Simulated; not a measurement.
The calculation used DFT PBE, scalar-relativistic, plane waves, PAW. All cells share a 420 eV cutoff and Γ-centred k meshes spaced at most about 0.3 Å⁻¹ (about 0.25 or finer for metals, 2π included). No spin polarisation.

These are static total energies at zero pressure.

Task: Which of these relaxed structures of Ga4TeAs is the lowest in energy?
A.

```cif
data_structure
_symmetry_space_group_name_H-M 'P4/mmm'
_symmetry_Int_Tables_number 123
_cell_length_a 3.8003
_cell_length_b 3.8003
_cell_length_c 9.0156
_cell_angle_alpha 90.000
_cell_angle_beta 90.000
_cell_angle_gamma 90.000
_cell_volume 130.20
loop_
_atom_site_label
_atom_site_type_symbol
_atom_site_symmetry_multiplicity
_atom_site_Wyckoff_symbol
_atom_site_fract_x
_atom_site_fract_y
_atom_site_fract_z
_atom_site_occupancy
Ga1 Ga 2 g 0.00000 0.00000 0.68154 1
Ga2 Ga 2 h 0.50000 0.50000 0.14935 1
Te1 Te 1 d 0.50000 0.50000 0.50000 1
As1 As 1 a 0.00000 0.00000 0.00000 1
```

B.

```cif
data_structure
_symmetry_space_group_name_H-M 'F-43m'
_symmetry_Int_Tables_number 216
_cell_length_a 8.0706
_cell_length_b 8.0706
_cell_length_c 8.0706
_cell_angle_alpha 90.000
_cell_angle_beta 90.000
_cell_angle_gamma 90.000
_cell_volume 525.67
loop_
_atom_site_label
_atom_site_type_symbol
_atom_site_symmetry_multiplicity
_atom_site_Wyckoff_symbol
_atom_site_fract_x
_atom_site_fract_y
_atom_site_fract_z
_atom_site_occupancy
Ga1 Ga 16 e 0.87527 0.37527 0.87527 1
Te1 Te 4 a 0.00000 0.00000 0.00000 1
As1 As 4 d 0.25000 0.25000 0.75000 1
```

Result: A. The other, B, lies 130 meV/atom higher. Forms: A P4/mmm; B F-43m. Both come from invented guesses. Even the lowest of the cells shown lies +0.08 eV/atom against the elements.

Spin–orbit coupling, which can matter for Te, is left out. In P4/mmm, F-43m an odd number of electrons in the primitive cell allows no gap without spin; a larger cell or a magnetic state could open one. Cells relaxed within their symmetry can be saddle points. Some structure types and database cells were kept out of the candidates from the start, so a known form may be missing.
